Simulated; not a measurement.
**CdS: properties of a relaxed candidate**

This session takes a relaxed cell of CdS and sets out to get its elastic tensor and get the carriers' masses.

Computed with an electronic-structure code (DFT PBE, scalar-relativistic, plane waves, PAW, unless a step's input says otherwise).

1 further run of the same task is left out (set aside as unsound or not needed).

**1. The structure to begin with**

Symmetry: P4_2/mnm, No. 136, tetragonal system. The conventional cell has a = 7.208 Å, b = 7.208 Å, c = 4.212 Å, α = 90.00°, β = 90.00°, γ = 90.00°. Cd (site symmetry m2m) has 4 S at 2.54 to 2.60 Å as nearest neighbours. S (site symmetry m2m) has 4 Cd at 2.54 to 2.60 Å as nearest neighbours.

Coordinates:

```
CELL_PARAMETERS angstrom
7.20800 0.00000 0.00000
0.00000 7.20800 0.00000
0.00000 0.00000 4.21201
ATOMIC_POSITIONS crystal
Cd 0.67868 0.67868 0.00000
Cd 0.17868 0.82132 0.50000
Cd 0.82132 0.17868 0.50000
Cd 0.32132 0.32132 0.00000
S 0.81750 0.81750 0.50000
S 0.18250 0.18250 0.50000
S 0.68250 0.31750 0.00000
S 0.31750 0.68250 0.00000
```

It is the end of an earlier relaxation with the same method, from a generated guess; it needn't be the stable form of this composition. At a tolerance of 0.02 Å it has space group P4_2/mnm (No. 136); it has 27.35 Å³/atom, an uncorrected energy of -0.63 eV/atom over the elements and, on its mesh, gap 1.20 eV.

**2. Strained cells: the elastic tensor**

input.yaml

```yaml
crystal:
  lattice:
    - [7.2124497672, 0.0, 0.0]
    - [0.0, 7.2124497672, 0.0]
    - [0.0, 0.0, 4.2077044161]
  atoms:
    - { symbol: Cd, position: [0.6786708492, 0.6786708492, 0.0] }
    - { symbol: Cd, position: [0.1786708492, 0.8213291508, 0.5] }
    - { symbol: Cd, position: [0.8213291508, 0.1786708492, 0.5] }
    - { symbol: Cd, position: [0.3213291508, 0.3213291508, 0.0] }
    - { symbol: S, position: [0.817719738, 0.817719738, 0.5] }
    - { symbol: S, position: [0.182280262, 0.182280262, 0.5] }
    - { symbol: S, position: [0.682280262, 0.317719738, 0.0] }
    - { symbol: S, position: [0.317719738, 0.682280262, 0.0] }
basis:
  ecutwfc: 420
kpoints:
  mp_grid: { grid: [4, 4, 6] }
hamiltonian:
  xc: pbe
scf:
  occupations: { method: fixed }
output:
  forces: true
  stress: true
  eigenvalues: true
elastic:
  mode: relaxed_ion
  stencil: two_point
```

Started as:

```console
$ dft run input.yaml --threads 4 --pin off --max-ram 8192MiB --backend cpu --events-out ev --progress --plain --runs-dir out
```

What it wrote:

```text
Warning: RAYON_NUM_THREADS=4 ignored (pool sized by the plan → 4); use --threads N
Engine: dft, aarch64-unknown-linux-gnu
Pseudopotentials: kind: paw
Pseudopotential: Cd, paw, valence charge 20, recommended cutoff 420 eV (normal), Cd.paw
Pseudopotential: S, paw, valence charge 6, recommended cutoff 420 eV (normal), S.paw
Functional definition: PBE
  parameter kappa = 0.804
  parameter beta = 0.06672455060314922
  exchange = pbe_x(kappa = kappa, mu = beta*pi^2/3)
  correlation = pbe_c(beta = beta)
Crystal: 8 atoms, lattice volume = 218.882 Å³
Basis set: ecut = 420 eV, 4223 PW (Γ), exchange–correlation on 100×100×60 points (8 copies of the dense FFT grid, shifted against one another)
Bands: 63, of which v1, the nominal top of the filled ones, is band 52 counted from 1 (51 counted from 0)
Symmetry: 16 space group operations
Space group: P42/mnm (ITA 136), of the structure as read, at distance tolerance 6.0e-5 Å
k-points: 24 of 96
Non-local potential: Cd, projectors of the file, l = 0: 3, l = 1: 2, l = 2: 2, l = 3: 1
Non-local potential: S, projectors of the file, l = 0: 2, l = 1: 2, l = 2: 2
PAW form: soft (Blöchl's): semilocal exchange-correlation on the pseudo side does not see the compensation charge
PAW one-centre angular grid: Cd, 590 points (default); XC on 64 Gauss nodes
PAW one-centre angular grid: S, 110 points (default); XC on 64 Gauss nodes
Initial density: superposition of atomic densities (neutral atoms: chi_scale 0, normalization atom), corrected by the library's trained network
Initial wavefunctions: pseudopotential atomic-orbital guess
Functional: x = pbe(κ = 0.804, μ = 0.2195149727645171), c = pbe(β = 0.06672455060314922)
SCF iter   1: F=—  HF=-36631.087157 eV  |F-HF|=—  |Δ(HF+E_count)|=         —  Δρ=6.75e-4  dr2=1.33e-3  ethr=1.77e-3  ⟨swp⟩=5.0  Hψ=4595  notcnv=0  defer=203
preconditioner: auto → Resta (q_TF=auto, 2.410 Å⁻¹)  ε∞=4.6  [insulator: Δε(μ)=1.194 eV  Ē_g=11.237 eV  n_scr=46 (ndim 8)  ℏωp=21.3 eV  f_vac=0.189  ε∞_Penn≈4.6]
SCF iter   2: F=—  HF=-36631.090077 eV  |F-HF|=—  |Δ(HF+E_count)|=   2.92e-3  Δρ=4.00e-4  dr2=3.81e-4  ethr=1.28e-6  ⟨swp⟩=3.1  Hψ=3467  notcnv=0  defer=214
SCF iter   3: F=—  HF=-36631.090266 eV  |F-HF|=—  |Δ(HF+E_count)|=   1.89e-4  Δρ=1.36e-4  dr2=3.35e-5  ethr=3.66e-7  ⟨swp⟩=2.0  Hψ=2284  notcnv=0  defer=213
SCF iter   4: F=—  HF=-36631.090742 eV  |F-HF|=—  |Δ(HF+E_count)|=   4.76e-4  Δρ=4.80e-5  dr2=5.77e-6  ethr=3.23e-8  ⟨swp⟩=2.1  Hψ=2121  notcnv=0  defer=152
SCF iter   5: F=—  HF=-36631.090458 eV  |F-HF|=—  |Δ(HF+E_count)|=   2.84e-4  Δρ=1.39e-5  dr2=8.99e-7  ethr=5.55e-9  ⟨swp⟩=2.0  Hψ=2237  notcnv=0  defer=140
SCF iter   6: F=—  HF=-36631.090458 eV  |F-HF|=—  |Δ(HF+E_count)|=   1.21e-7  Δρ=4.92e-6  dr2=1.24e-7  ethr=8.64e-10  ⟨swp⟩=2.0  Hψ=2237  notcnv=0  defer=141
SCF iter   7: F=—  HF=-36631.090458 eV  |F-HF|=—  |Δ(HF+E_count)|=   1.05e-7  Δρ=1.55e-6  dr2=8.24e-9  ethr=1.19e-10  ⟨swp⟩=2.0  Hψ=2057  notcnv=0  defer=141
SCF iter   8: F=—  HF=-36631.090458 eV  |F-HF|=—  |Δ(HF+E_count)|=   2.56e-8  Δρ=3.56e-7  dr2=3.44e-10  ethr=7.92e-12  ⟨swp⟩=2.0  Hψ=2237  notcnv=0  defer=141
SCF iter   9: F=—  HF=-36631.090458 eV  |F-HF|=—  |Δ(HF+E_count)|=   1.88e-9  Δρ=8.83e-8  dr2=2.14e-11  ethr=3.31e-13 (applied; sched 1.00e-12)  ⟨swp⟩=2.0  Hψ=2237  notcnv=0  defer=141
SCF iter  10: F=—  HF=-36631.090458 eV  |F-HF|=—  |Δ(HF+E_count)|=  5.09e-11  Δρ=1.82e-8  dr2=1.33e-12  ethr=2.06e-14 (applied; sched 1.00e-12)  ⟨swp⟩=2.0  Hψ=2237  notcnv=0  defer=141
SCF iter  11: F=—  HF=-36631.090458 eV  |F-HF|=—  |Δ(HF+E_count)|=    0.00e0  Δρ=5.55e-9  dr2=1.27e-13  ethr=1.28e-15 (applied; sched 1.00e-12)  ⟨swp⟩=2.0  Hψ=2106  notcnv=0  defer=141
SCF iter  12: F=-36631.090458 eV  HF=-36631.090458 eV  |F-HF|=1.46e-11  |Δ(HF+E_count)|=    0.00e0  Δρ=1.55e-9  dr2=5.86e-15  ethr=1.00e-12  ⟨swp⟩=11.1  Hψ=6624  notcnv=0
SCF 1 converged in 12 iterations: F = -36631.090458 eV  dr2 = 5.86e-15
relax step   1: F+E_penalty+E_count = -36631.09045836 eV  Δ(F+E_penalty+E_count) = +0.000e0 eV  max|allowed force component| = 6.764e-4 eV/Å  Δτ_max = 0.0000 Å  (12 SCF iters, accepted)
[... from here on, the SCF cycles and remarks between the steps are left out ...]
relax step   2: F+E_penalty+E_count = -36631.09045720 eV  Δ(F+E_penalty+E_count) = +1.159e-6 eV  max|allowed force component| = 1.269e-3 eV/Å  Δτ_max = 0.0010 Å  (12 SCF iters, rejected (line search))
relax step   3: F+E_penalty+E_count = -36631.09045979 eV  Δ(F+E_penalty+E_count) = -1.433e-6 eV  max|allowed force component| = 6.599e-5 eV/Å  Δτ_max = 0.0004 Å  (9 SCF iters, accepted)
relax step   4: F+E_penalty+E_count = -36631.09045979 eV  Δ(F+E_penalty+E_count) = -2.779e-9 eV  max|allowed force component| = 1.988e-5 eV/Å  Δτ_max = 0.0000 Å  (8 SCF iters, accepted)
relax step   1: F+E_penalty+E_count = -36631.09018907 eV  Δ(F+E_penalty+E_count) = +0.000e0 eV  max|allowed force component| = 1.423e-2 eV/Å  Δτ_max = 0.0000 Å  (12 SCF iters, accepted)
relax step   2: F+E_penalty+E_count = -36631.09026918 eV  Δ(F+E_penalty+E_count) = -8.012e-5 eV  max|allowed force component| = 3.407e-3 eV/Å  Δτ_max = 0.0019 Å  (10 SCF iters, accepted)
relax step   3: F+E_penalty+E_count = -36631.09028876 eV  Δ(F+E_penalty+E_count) = -1.957e-5 eV  max|allowed force component| = 2.287e-4 eV/Å  Δτ_max = 0.0027 Å  (10 SCF iters, accepted)
relax step   4: F+E_penalty+E_count = -36631.09028988 eV  Δ(F+E_penalty+E_count) = -1.119e-6 eV  max|allowed force component| = 1.352e-3 eV/Å  Δτ_max = 0.0030 Å  (10 SCF iters, accepted)
relax step   5: F+E_penalty+E_count = -36631.09029091 eV  Δ(F+E_penalty+E_count) = -1.032e-6 eV  max|allowed force component| = 2.156e-4 eV/Å  Δτ_max = 0.0006 Å  (9 SCF iters, accepted)
relax step   6: F+E_penalty+E_count = -36631.09029095 eV  Δ(F+E_penalty+E_count) = -3.972e-8 eV  max|allowed force component| = 1.008e-4 eV/Å  Δτ_max = 0.0003 Å  (8 SCF iters, accepted)
relax step   7: F+E_penalty+E_count = -36631.09029096 eV  Δ(F+E_penalty+E_count) = -1.810e-8 eV  max|allowed force component| = 1.943e-5 eV/Å  Δτ_max = 0.0001 Å  (8 SCF iters, accepted)
relax step   1: F+E_penalty+E_count = -36631.09020685 eV  Δ(F+E_penalty+E_count) = +0.000e0 eV  max|allowed force component| = 1.379e-2 eV/Å  Δτ_max = 0.0000 Å  (12 SCF iters, accepted)
relax step   2: F+E_penalty+E_count = -36631.09030412 eV  Δ(F+E_penalty+E_count) = -9.727e-5 eV  max|allowed force component| = 3.853e-4 eV/Å  Δτ_max = 0.0055 Å  (11 SCF iters, accepted)
relax step   3: F+E_penalty+E_count = -36631.09030427 eV  Δ(F+E_penalty+E_count) = -1.467e-7 eV  max|allowed force component| = 1.403e-4 eV/Å  Δτ_max = 0.0007 Å  (9 SCF iters, accepted)
relax step   4: F+E_penalty+E_count = -36631.09030431 eV  Δ(F+E_penalty+E_count) = -4.370e-8 eV  max|allowed force component| = 1.175e-6 eV/Å  Δτ_max = 0.0003 Å  (8 SCF iters, accepted)
relax step   1: F+E_penalty+E_count = -36631.09011979 eV  Δ(F+E_penalty+E_count) = +0.000e0 eV  max|allowed force component| = 1.117e-2 eV/Å  Δτ_max = 0.0000 Å  (12 SCF iters, accepted)
relax step   2: F+E_penalty+E_count = -36631.09018777 eV  Δ(F+E_penalty+E_count) = -6.798e-5 eV  max|allowed force component| = 8.234e-5 eV/Å  Δτ_max = 0.0017 Å  (10 SCF iters, accepted)
relax step   3: F+E_penalty+E_count = -36631.09018777 eV  Δ(F+E_penalty+E_count) = -4.678e-9 eV  max|allowed force component| = 2.043e-7 eV/Å  Δτ_max = 0.0000 Å  (7 SCF iters, accepted)
relax step   1: F+E_penalty+E_count = -36631.09015979 eV  Δ(F+E_penalty+E_count) = +0.000e0 eV  max|allowed force component| = 1.090e-2 eV/Å  Δτ_max = 0.0000 Å  (12 SCF iters, accepted)
relax step   2: F+E_penalty+E_count = -36631.09022507 eV  Δ(F+E_penalty+E_count) = -6.528e-5 eV  max|allowed force component| = 1.728e-4 eV/Å  Δτ_max = 0.0017 Å  (10 SCF iters, accepted)
relax step   3: F+E_penalty+E_count = -36631.09022509 eV  Δ(F+E_penalty+E_count) = -2.130e-8 eV  max|allowed force component| = 4.365e-7 eV/Å  Δτ_max = 0.0000 Å  (7 SCF iters, accepted)
relax step   1: F+E_penalty+E_count = -36631.09037274 eV  Δ(F+E_penalty+E_count) = +0.000e0 eV  max|allowed force component| = 1.096e-2 eV/Å  Δτ_max = 0.0000 Å  (10 SCF iters, accepted)
relax step   2: F+E_penalty+E_count = -36631.09041162 eV  Δ(F+E_penalty+E_count) = -3.888e-5 eV  max|allowed force component| = 1.184e-3 eV/Å  Δτ_max = 0.0014 Å  (9 SCF iters, accepted)
relax step   3: F+E_penalty+E_count = -36631.09041222 eV  Δ(F+E_penalty+E_count) = -5.975e-7 eV  max|allowed force component| = 2.678e-4 eV/Å  Δτ_max = 0.0003 Å  (8 SCF iters, accepted)
relax step   4: F+E_penalty+E_count = -36631.09041244 eV  Δ(F+E_penalty+E_count) = -2.150e-7 eV  max|allowed force component| = 5.738e-5 eV/Å  Δτ_max = 0.0003 Å  (8 SCF iters, accepted)
relax step   5: F+E_penalty+E_count = -36631.09041245 eV  Δ(F+E_penalty+E_count) = -1.112e-8 eV  max|allowed force component| = 5.343e-5 eV/Å  Δτ_max = 0.0001 Å  (8 SCF iters, accepted)
relax step   6: F+E_penalty+E_count = -36631.09041245 eV  Δ(F+E_penalty+E_count) = -4.555e-9 eV  max|allowed force component| = 2.073e-7 eV/Å  Δτ_max = 0.0000 Å  (7 SCF iters, accepted)
relax step   1: F+E_penalty+E_count = -36631.09037274 eV  Δ(F+E_penalty+E_count) = +0.000e0 eV  max|allowed force component| = 1.096e-2 eV/Å  Δτ_max = 0.0000 Å  (10 SCF iters, accepted)
relax step   2: F+E_penalty+E_count = -36631.09041245 eV  Δ(F+E_penalty+E_count) = -3.971e-5 eV  max|allowed force component| = 5.128e-5 eV/Å  Δτ_max = 0.0020 Å  (9 SCF iters, accepted)
relax step   3: F+E_penalty+E_count = -36631.09041243 eV  Δ(F+E_penalty+E_count) = +1.906e-8 eV  max|allowed force component| = 1.137e-4 eV/Å  Δτ_max = 0.0001 Å  (8 SCF iters, rejected (line search))
relax step   4: F+E_penalty+E_count = -36631.09041245 eV  Δ(F+E_penalty+E_count) = -3.914e-9 eV  max|allowed force component| = 1.261e-5 eV/Å  Δτ_max = 0.0000 Å  (8 SCF iters, accepted)
relax step   1: F+E_penalty+E_count = -36631.09040418 eV  Δ(F+E_penalty+E_count) = +0.000e0 eV  max|allowed force component| = 2.466e-3 eV/Å  Δτ_max = 0.0000 Å  (12 SCF iters, accepted)
relax step   2: F+E_penalty+E_count = -36631.09040908 eV  Δ(F+E_penalty+E_count) = -4.905e-6 eV  max|allowed force component| = 2.259e-4 eV/Å  Δτ_max = 0.0004 Å  (10 SCF iters, accepted)
relax step   3: F+E_penalty+E_count = -36631.09040909 eV  Δ(F+E_penalty+E_count) = -9.764e-9 eV  max|allowed force component| = 1.116e-4 eV/Å  Δτ_max = 0.0000 Å  (8 SCF iters, accepted)
relax step   4: F+E_penalty+E_count = -36631.09040910 eV  Δ(F+E_penalty+E_count) = -9.299e-9 eV  max|allowed force component| = 1.660e-6 eV/Å  Δτ_max = 0.0000 Å  (8 SCF iters, accepted)
relax step   1: F+E_penalty+E_count = -36631.09040418 eV  Δ(F+E_penalty+E_count) = +0.000e0 eV  max|allowed force component| = 2.466e-3 eV/Å  Δτ_max = 0.0000 Å  (12 SCF iters, accepted)
relax step   2: F+E_penalty+E_count = -36631.09040909 eV  Δ(F+E_penalty+E_count) = -4.909e-6 eV  max|allowed force component| = 1.394e-4 eV/Å  Δτ_max = 0.0004 Å  (10 SCF iters, accepted)
relax step   3: F+E_penalty+E_count = -36631.09040910 eV  Δ(F+E_penalty+E_count) = -1.468e-8 eV  max|allowed force component| = 4.094e-6 eV/Å  Δτ_max = 0.0000 Å  (8 SCF iters, accepted)
iter 1 solved again at ethr=2.86e-12 eV; its pass at ethr=3.10e-3 eV (dr2=2.97e-9 eV) is discarded
SCF iter   1: F=—  HF=-36631.089956 eV  |F-HF|=—  |Δ(HF+E_count)|=         —  Δρ=2.24e-6  dr2=3.13e-9  ethr=2.86e-12  ⟨swp⟩=2.0  Hψ=6182  notcnv=0  defer=162
SCF iter   2: F=—  HF=-36631.090409 eV  |F-HF|=—  |Δ(HF+E_count)|=   4.53e-4  Δρ=1.03e-6  dr2=6.88e-10  ethr=2.86e-12  ⟨swp⟩=3.0  Hψ=4066  notcnv=0  defer=162
SCF iter   3: F=—  HF=-36631.090409 eV  |F-HF|=—  |Δ(HF+E_count)|=  4.87e-10  Δρ=6.84e-7  dr2=2.79e-10  ethr=6.61e-13 (applied; sched 1.00e-12)  ⟨swp⟩=1.0  Hψ=1602  notcnv=0  defer=162
SCF iter   4: F=—  HF=-36631.090409 eV  |F-HF|=—  |Δ(HF+E_count)|=  1.75e-10  Δρ=5.26e-7  dr2=1.67e-10  ethr=2.69e-13 (applied; sched 1.00e-12)  ⟨swp⟩=1.0  Hψ=1602  notcnv=0  defer=162
SCF iter   5: F=—  HF=-36631.090409 eV  |F-HF|=—  |Δ(HF+E_count)|=  1.75e-10  Δρ=3.17e-7  dr2=6.24e-11  ethr=1.60e-13 (applied; sched 1.00e-12)  ⟨swp⟩=1.0  Hψ=1602  notcnv=0  defer=162
SCF iter   6: F=—  HF=-36631.090409 eV  |F-HF|=—  |Δ(HF+E_count)|=  2.91e-11  Δρ=2.74e-7  dr2=4.67e-11  ethr=6.00e-14 (applied; sched 1.00e-12)  ⟨swp⟩=1.0  Hψ=1602  notcnv=0  defer=162
SCF iter   7: F=—  HF=-36631.090409 eV  |F-HF|=—  |Δ(HF+E_count)|=  2.91e-11  Δρ=2.03e-7  dr2=2.59e-11  ethr=4.49e-14 (applied; sched 1.00e-12)  ⟨swp⟩=1.0  Hψ=1602  notcnv=0  defer=162
SCF iter   8: F=—  HF=-36631.090409 eV  |F-HF|=—  |Δ(HF+E_count)|=  1.46e-11  Δρ=1.73e-7  dr2=1.88e-11  ethr=2.49e-14 (applied; sched 1.00e-12)  ⟨swp⟩=1.0  Hψ=1602  notcnv=0  defer=162
SCF iter   9: F=—  HF=-36631.090409 eV  |F-HF|=—  |Δ(HF+E_count)|=  1.46e-11  Δρ=1.11e-7  dr2=7.73e-12  ethr=1.81e-14 (applied; sched 1.00e-12)  ⟨swp⟩=1.0  Hψ=1602  notcnv=0  defer=162
SCF iter  10: F=-36631.090409 eV  HF=-36631.090409 eV  |F-HF|=7.28e-12  |Δ(HF+E_count)|=  1.46e-11  Δρ=1.40e-9  dr2=5.37e-15  ethr=1.00e-12  ⟨swp⟩=3.0  Hψ=6466  notcnv=0
SCF 47 converged in 10 iterations: F = -36631.090409 eV  dr2 = 5.37e-15
SCF converged after 10 iterations
Free energy (F): -36631.090460 eV
Harris-Foulkes:  -36631.090460 eV  (|F-HF|=7.28e-12)
Internal energy: -36631.090460 eV  (E = F + TS)
E sigma→0 (E₀):  -36631.090460 eV
Fermi energy:    5.636286 eV
--- Per-component energies (eV) ---
  E_band       = -2142.561740
  E_kinetic    = 2443.381399
  E_local      = -16957.236554  (includes V_loc(G=0)·N_el)
  E_nonlocal   = 248.975183
  E_hartree    = 7769.156715
  E_xc         = -1093.396715
  E_vxc        = -1233.412346  (∫ρ·V_xc dr)
  E_paw        = -18735.837059  (= ΣΔE_a)
  E_vpaw       = -2182.582918  (= ΣTr[D̂ρ^β])
  E_aug_tail   = 0.000060  (compensation charges beyond the density's cutoff)
  E_ewald      = -10306.133488
  E_smearing   = -0.000000  (= −TS)
  E_closure    = 0.000000  (closes the sum)
  Σ components = -36631.090460   (vs F -36631.090460, Δ=0.00e0)
--- Forces (eV/Å), atoms counted from 1 ---
  atom   1  Cd    -0.00001908    -0.00001908     0.00000000
  atom   2  Cd    -0.00001908     0.00001908     0.00000000
  atom   3  Cd     0.00001908    -0.00001908     0.00000000
  atom   4  Cd     0.00001908     0.00001908     0.00000000
  atom   5  S      0.00001988     0.00001988     0.00000000
  atom   6  S     -0.00001988    -0.00001988     0.00000000
  atom   7  S     -0.00001988     0.00001988     0.00000000
  atom   8  S      0.00001988    -0.00001988     0.00000000
  max |Σ_I F_I| component: 6.51e-19 eV/Å
--- Stress (GPa, compression-positive) ---
       -0.000077       0.000000       0.000000
        0.000000      -0.000077       0.000000
        0.000000       0.000000       0.000420
  P = ⅓ Tr σ = 0.0001 GPa (0.001 kbar)
--- Band table (eV; the first three rows and the last of 24) ---
  k-point 0: bands = ["-95.5534", "-95.5534", "-95.5534", "-95.5534", "-56.6316", "-56.6316", "-56.6316", "-56.6314", "-56.6248", "-56.6246", "-56.6246", "-56.6246", "-56.6203", "-56.6201", "-56.6191", "-56.6191", "-6.3864", "-5.9915", "-5.9915", "-5.9247", "-1.9450", "-1.9195", "-1.8487", "-1.8487", "-1.7767", "-1.7767", "-1.7554", "-1.6774", "-1.6044", "-1.5379", "-1.5313", "-1.5026", "-1.4432", "-1.4432", "-1.4386", "-1.4386", "-1.4049", "-1.2154", "-1.1110", "-1.1110", "1.3654", "2.5882", "2.5882", "2.9106", "3.9410", "4.2574", "4.9495", "4.9495", "5.4230", "5.5989", "5.5989", "5.6363", "6.8374", "8.7553", "8.7553", "9.3120", "11.6499", "11.6553", "12.3205", "12.3205", "12.6698", "12.6944", "12.8413"]
[... 3 lines left out ...]
--- Elastic constants: 4 strain directions × 2 members + reference (group order 16) ---
  dense FFT box of the reference and of every strained cell: 50×50×30
  strains applied: 11, 33, 23, 12; error gains: componentwise 1.00 (the most a stress slope's error grows in a printed constant), spectral 1.41 (1 for all six strains in a standard setting)
  reference relaxed by the batch: 4 steps; max|allowed force component| 6.76e-4 eV/Å at the deck's positions, 1.99e-5 at the last accepted step, 1.99e-5 by the solve of record
  largest displacement 4.6e-4 Å; the constants are those of the deck's cell at these positions:
  atoms:
    - { symbol: Cd, position: [0.6786261062157445, 0.6786261062157445, 0.0] }
    - { symbol: Cd, position: [0.17862610621574457, 0.8213738937842554, 0.49999999999999994] }
    - { symbol: Cd, position: [0.8213738937842554, 0.17862610621574457, 0.49999999999999994] }
    - { symbol: Cd, position: [0.32137389378425546, 0.32137389378425546, 0.0] }
    - { symbol: S, position: [0.8176778666738386, 0.8176778666738386, 0.49999999999999994] }
    - { symbol: S, position: [0.1823221333261613, 0.1823221333261613, 0.49999999999999994] }
    - { symbol: S, position: [0.6823221333261614, 0.31767786667383874, 0.0] }
    - { symbol: S, position: [0.31767786667383874, 0.6823221333261614, 0.0] }
  C = ∂σ_k/∂η_j (tension-positive GPa; Voigt order 11 22 33 23 13 12):
        57.899     40.805     41.822      0.000      0.000     -0.000
        40.805     57.899     41.822      0.000      0.000     -0.000
        41.814     41.814     87.305      0.000      0.000     -0.000
         0.000      0.000      0.000     13.432      0.000      0.000
         0.000      0.000      0.000      0.000     13.432      0.000
        -0.000     -0.000      0.000      0.000      0.000     16.214
  reference stress σ⁰ (GPa):      0.000      0.000     -0.000     -0.000     -0.000     -0.000
  C* (energy form; C + prestress term) asymmetry max|C*_kj − C*_jk| = 7.984e-3 GPa — a small one proves nothing (zero by symmetry where the batch's group is 432, −43m or m−3m); a large one is finite-difference/SCF noise where every solve meets its electron count
  moduli (Voigt/Reuss/Hill, GPa): K = 50.22/48.28/49.25   G = 13.86/12.94/13.40   E = 36.86   ν = 0.375
  mechanically stable: yes (min eigenvalue of sym C = 13.43 GPa)
  strain η (Voigt 11):  stress-route row diagonal C_11 = 57.90 GPa, energy-path curvature d²(F+E_count+ΔE)/dδ²/Ω₀ = 57.90 GPa
         δ    σ_11 (GPa)             F (eV)   n_scf  n_hpsi   n_pw
    -2.000e-3      -0.1153      -36631.0902910      10   36228   4300   relax 7 steps, max|allowed force component| 1.94e-5 eV/Å
     2.000e-3       0.1163      -36631.0903043      10   37127   4310   relax 4 steps, max|allowed force component| 1.18e-6 eV/Å
  strain η (Voigt 33):  stress-route row diagonal C_33 = 87.30 GPa, energy-path curvature d²(F+E_count+ΔE)/dδ²/Ω₀ = 87.25 GPa
         δ    σ_33 (GPa)             F (eV)   n_scf  n_hpsi   n_pw
    -2.000e-3      -0.1756      -36631.0901878      10   24719   4302   relax 3 steps, max|allowed force component| 2.04e-7 eV/Å
     2.000e-3       0.1736      -36631.0902251      10   24444   4316   relax 3 steps, max|allowed force component| 4.36e-7 eV/Å
  strain η (Voigt 23):  stress-route row diagonal C_44 = 13.43 GPa, energy-path curvature d²(F+E_count+ΔE)/dδ²/Ω₀ = 13.41 GPa
         δ    σ_23 (GPa)             F (eV)   n_scf  n_hpsi   n_pw
    -2.000e-3      -0.0269      -36631.0904125      10   42375   4302   relax 6 steps, max|allowed force component| 2.07e-7 eV/Å
     2.000e-3       0.0269      -36631.0904125      10   43456   4302   relax 4 steps, max|allowed force component| 1.26e-5 eV/Å
  strain η (Voigt 12):  stress-route row diagonal C_66 = 16.21 GPa, energy-path curvature d²(F+E_count+ΔE)/dδ²/Ω₀ = 16.21 GPa
         δ    σ_12 (GPa)             F (eV)   n_scf  n_hpsi   n_pw
    -2.000e-3      -0.0324      -36631.0904091      10   28417   4302   relax 4 steps, max|allowed force component| 1.66e-6 eV/Å
     2.000e-3       0.0324      -36631.0904091      10   28418   4302   relax 3 steps, max|allowed force component| 4.09e-6 eV/Å
```

It took 5.1 min on 4 threads of Arm Neoverse V2, shared host; peak memory 0.96 GiB.

Derived from the tensor and the density, 4.384 g/cm³, with v_l = √((B+4G/3)/ρ), v_t = √(G/ρ), v_m = [(2/v_t³+1/v_l³)/3]^(−1/3) and Θ = (ħ/k_B)·v_m·(6π²n/V)^(1/3):

| quantity | value |
| --- | --- |
| bulk modulus B | 49.3 GPa |
| shear modulus G | 13.4 GPa |
| B/G | 3.68 |
| universal anisotropy index | 0.40 |
| sound speeds v_l, v_t | 3913, 1748 m/s |
| Debye temperature Θ | 195 K |

Young's modulus by Cartesian direction:

| direction | E (GPa) |
| --- | --- |
| (1, 0, 0) | 26 |
| (0, 1, 0) | 26 |
| (0, 0, 1) | 52 |
| (1, 1, 0) | 42 |
| (1, 0, 1) | 35 |
| (0, 1, 1) | 35 |
| (1, 1, 1) | 39 |

[end of part 1 of 2]
